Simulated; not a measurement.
zincblende-structured TmP

The computed numbers are results of PBE+U (U_eff = 6 eV on Tm 4f), scalar-relativistic (collinear spin) in a plane-wave PAW code at 420 eV, 8×8×8 k-mesh, Gaussian smearing of 0.05 eV. The datasets are the program's generated set soft_2.

```
Tm P
1.0
     0.00000    3.10155    3.10155
     3.10155    0.00000    3.10155
     3.10155    3.10155    0.00000
Tm P
1 1
Direct
  0.00000 0.00000 0.00000
  0.25000 0.25000 0.25000
```

This is a trial structure: such lanthanide and actinide compounds mostly take the rock-salt structure.

Magnetic state: ferromagnetic, site spin moments Tm 1.98 μB.

**Question.** Which orbitals make up the states within about 0.6 eV of each band edge?

**Answer.** Valence edge: P 3p 73 %, Tm 5d 23 %. Conduction edge: Tm 4f 97 %. Shares are among the projected shells; the gap is 0.74 eV.

Density of states (tetrahedra, averaged over 0.4 eV; states/eV per cell of 2 atoms; energy in eV from the Fermi level):

```tsv
E (eV)	DOS
-7.65	3.1
-7.25	9.4
-6.85	2.6
-6.45	2.4
-6.05	5.0
-5.65	2.5
-5.25	0.0
-4.85	0.0
-4.45	0.0
-4.05	0.0
-3.65	0.0
-3.25	0.0
-2.85	0.0
-2.45	1.8
-2.05	3.0
-1.65	0.8
-1.25	3.0
-0.85	4.8
-0.45	1.6
-0.05	0.0
0.35	5.0
0.75	0.0
1.15	0.2
1.55	1.2
1.95	1.0
2.35	1.0
2.75	1.2
3.15	3.1
3.55	2.9
3.95	3.2
4.35	1.1
4.75	0.4
5.15	2.0
5.55	3.7
5.95	3.2
```

Formal charges Tm³⁺, P³⁻ leave Tm³⁺ with an open 4f¹² shell. A part-filled shell gives a gap only if something splits it: here the Hubbard U pushes the occupied f orbitals down and the empty ones up, perhaps past the metal's d band, and the gap is 0.74 eV.

The valence edge mixes anion p with metal states, so the bond is partly covalent and the gap isn't a plain transfer from P to Tm.

Hund's first rule gives Tm³⁺ with 12 f electrons 2 unpaired spins, a spin moment of 2 μB; the run has 1.98 μB on Tm (atomic spheres) and 12.03 f electrons on orthogonalised orbitals. The moment is close to the ion's, so in this run the shell is localised and nearly fully polarised. Without spin–orbit coupling the orbital moment, which adds to the spin in such a shell (free ion: L = 5 beside 2S = 2), is missing, so this isn't the moment that neutrons would see.

Open d and f shells can converge to several self-consistent states; this is the one that the run reached. No spin–orbit coupling, a notable omission for heavy elements. Site moments are of spin, integrated over atomic spheres. In Pr and Tm monopnictides the crystal field often leaves a singlet without magnetic order, which this picture can't give. Only parallel moments were tried, so the real magnetic order may be another.

The state of the open shells isn't shown to be the lowest, and forces and pressures are less sure for it.

The run behind this (2 atoms in its input, 2 SCF iterations) took 38 s of wall time on 2 threads of Arm Neoverse V2, with a peak memory of 0.63 GiB. Command: `dft run input.yaml --threads 2 --pin off --max-ram 2662MiB --backend cpu --events-out ev --progress --plain --runs-dir out`. The host was shared with other jobs. The program was a development build.
